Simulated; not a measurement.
**BaZn in the CsCl-type structure**

Level of theory: DFT, r²SCAN, scalar-relativistic, no spin polarisation; plane waves to 500 eV with PAW datasets, 8×8×8 k-mesh, Gaussian smearing of 0.05 eV. The datasets are the program's generated set soft_2.

```yaml
crystal:
  lattice:
    - [4.07250, 0.00000, 0.00000]
    - [0.00000, 4.07250, 0.00000]
    - [0.00000, 0.00000, 4.07250]
  atoms:
    - { symbol: Ba, position: [0.00000, 0.00000, 0.00000] }
    - { symbol: Zn, position: [0.50000, 0.50000, 0.50000] }
```

This is a trial structure made by placing the elements on a prototype's sites, so it needn't be the stable form.

The run above is the reference. The same cell was run again with other input settings; several of them aren't fit for production, so the rows show the settings' effect and aren't properties of the material.

| keys changed | outcome | ΔE (meV/atom) | P (GPa) | gap on the mesh (eV) | cell moment (μB) | largest force component (eV/Å) | SCF iterations | rough core-seconds | new warnings |
| --- | --- | --- | --- | --- | --- | --- | --- | --- | --- |
| none (reference) | converged | 0.0 | 0.0 | metal | – | 0.000 | – | – | – |
| scf.eigensolver.kind: "davidson"; kpoints.mp_grid.shift: [0.5, 0.5, 0.5] | converged | -3.1 | 0.2 | metal | – | 0.000 | 9 | 5 | – |
| scf.mixing.algorithm: "anderson"; scf.mixing.beta: 0.2; scf.mixing.ndim: 2; scf.eigensolver.kind: "davidson"; basis.precision: "f64" | converged | 0.0 | 0.0 | metal | – | 0.000 | 44 | 21 | – |
| scf.convergence.dr2_threshold: 1e-06 | converged | 0.0 | 0.0 | metal | – | 0.000 | 7 | 8 | force scf threshold loose; stress scf threshold loose |

These changes also left energy (to 0.1 meV/atom), pressure, gap, moment and forces as in the reference: basis.xc_grid: 4.

ΔE is the energy with the smearing extrapolated to zero. It is left out where the change alters the Hamiltonian or the spin treatment. The varied runs start from atomic densities (corrected by the program's trained start where that serves), with the default search for lower states unless a row changes it.

Task: What happens with these changes: scf.occupations.method: "gaussian" → "fermi_dirac"; scf.occupations.width: 0.05 → 0.15?

Result: outcome converged, ΔE (meV/atom) 1.1, P (GPa) 0.2, gap on the mesh (eV) metal, largest force component (eV/Å) 0.000, SCF iterations 7, rough core-seconds 8.

Task: What happens with these changes: kpoints.mp_grid.grid: [8, 8, 8] → [10, 10, 10]; scf.algorithm: "density_mixing"?

Result: outcome converged, ΔE (meV/atom) -1.1, P (GPa) 0.1, gap on the mesh (eV) metal, largest force component (eV/Å) 0.000, SCF iterations 7, rough core-seconds 9.

3 further runs (cut off, refused for memory, with changed atoms or starts, or in doubt) are left out.

Of the reference: For elements this heavy, spin–orbit coupling would shift levels and gaps; it isn't included here.

Hardware used for the timed runs behind this: 2 threads of Arm Neoverse V2. The hosts were shared, and the program was a development build.
